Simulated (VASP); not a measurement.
# Settings for SrCl₂: phonons at the zone centre

SrCl₂, Fm-3m (no. 225), 3 atoms in the cell. PBEsol, zone-centre phonons; PAW potentials Sr_sv, Cl (PBE set). VASP 6.6.1.

Wanted: optical modes within 2 cm⁻¹.

Geometry: relaxed with this functional.

POSCAR:
```
SrCl2
1.0
    0.0000000000      3.4574303427      3.4574303427
    3.4574303427      0.0000000000      3.4574303427
    3.4574303427      3.4574303427      0.0000000000
Sr Cl
1 2
Direct
    0.0000000000      0.0000000000      0.0000000000
    0.7500000000      0.7500000000      0.7500000000
    0.2500000000      0.2500000000      0.2500000000
```

The series start from Plane-wave cutoff (eV): 340; k mesh: 6x6x6; SCF threshold (eV): 1e-7; Electronic algorithm: Normal. Each series keeps the choices made before it, and each single choice may use up half of a tolerance.

## Plane-wave cutoff (eV)

| Plane-wave cutoff (eV) | Optical modes, largest deviation (cm⁻¹) | SCF iterations | Time (s) |
|---|---|---|---|
| 210 | 2.7 | 41 | 13 |
| 260 | 0.3 | 42 | 20 |
| 340 | 1.0 | 42 | 23 |
| 390 | 0.4 | 43 | 26 |
| 470 (reference) | 0.0 | 47 | 42 |

Chosen: 260, the loosest value from which every tighter one stays within half of the tolerance.

## k mesh

| k mesh | Optical modes, largest deviation (cm⁻¹) | SCF iterations | Time (s) |
|---|---|---|---|
| 2x2x2 | 4.6 | 42 | 8.9 |
| 4x4x4 | 0.1 | 45 | 13 |
| 6x6x6 | 0.1 | 42 | 20 |
| 8x8x8 (reference) | 0.0 | 42 | 31 |

Chosen: 4x4x4.

## SCF threshold (eV)

| SCF threshold (eV) | Optical modes, largest deviation (cm⁻¹) | SCF iterations | Time (s) |
|---|---|---|---|
| 1e-6 | 0.4 | 40 | 12 |
| 1e-7 | 0.4 | 45 | 13 |
| 1e-8 (reference) | 0.0 | 50 | 15 |

Chosen: 1e-6.

## Electronic algorithm

| Electronic algorithm | Optical modes, largest deviation (cm⁻¹) | SCF iterations | Time (s) |
|---|---|---|---|
| Normal | 0.0 | 40 | 12 |
| Fast | 1.4 | 54 | 15 |
| All | 1.6 | 71 | 26 |

Chosen: Normal; no other choice that stays within half of the tolerance saves 30 % of the time.

All of these runs have EDIFF = 1e-6, as chosen above, so part of the differences may be unfinished self-consistency or another electronic state.

## All choices together

| Input | Optical modes, largest deviation (cm⁻¹) | Time (s) |
|---|---|---|
| program defaults, k mesh 4x4x4 (naive) | 0.7 | 4.4 |
| chosen settings | 0.7 | 12 |
| reference settings throughout | 0.0 | 73 |

The tolerance is met.

Values of the reference run: Optical modes: 141.4, 141.4, 141.4, 180.6, 180.6, 180.6 cm⁻¹.

## The input

INCAR:
```
ALGO     = Normal         # electronic algorithm
EDIFF    = 1E-6           # SCF threshold, eV
ENCUT    = 260            # plane-wave cutoff, eV
GGA      = PS             # functional
IBRION   = 6              # ionic algorithm
ISIF     = 2              # what is computed and relaxed
ISMEAR   = 0              # smearing method
KPAR     = 4            
LASPH    = True           # aspherical terms in the spheres
LCHARG   = False          # write CHGCAR
LREAL    = False          # projectors in reciprocal space
LWAVE    = False          # write WAVECAR
NELM     = 120            # most SCF steps
NFREE    = 2            
NSW      = 1              # ionic steps
POTIM    = 0.015          # step
PREC     = Accurate       # precision mode
SIGMA    = 0.02           # smearing width, eV
```

KPOINTS:
```
Automatic mesh
0
Gamma
  4 4 4
  0 0 0
```

Commands:
```
cat potpaw_PBE.64/Sr_sv/POTCAR potpaw_PBE.64/Cl/POTCAR > POTCAR
mpirun -np 4 vasp_std > vasp.out
```

The naive input happens to agree within the tolerance here, in 4.4 s.

Limits: the long-range field of polar modes isn't in these frequencies, so the longitudinal modes come out as transverse ones; the cell was relaxed beforehand at a higher cutoff and on a dense mesh; whether these settings would do for relaxing it wasn't tried.

The chosen input took VASP 6.6.1 12 s on 4 cores (AMD EPYC 9R45 (Zen 5)), a shared host.

## An input that fails: one k point for a small cell

It runs to its end, but against the unchanged starting input it is off by 79.0 cm⁻¹ in the optical modes.

k mesh: 6 × 6 × 6 becomes 1 × 1 × 1.

Changes against the starting input:
```
- KPAR = 4
+ KPAR = 1
```
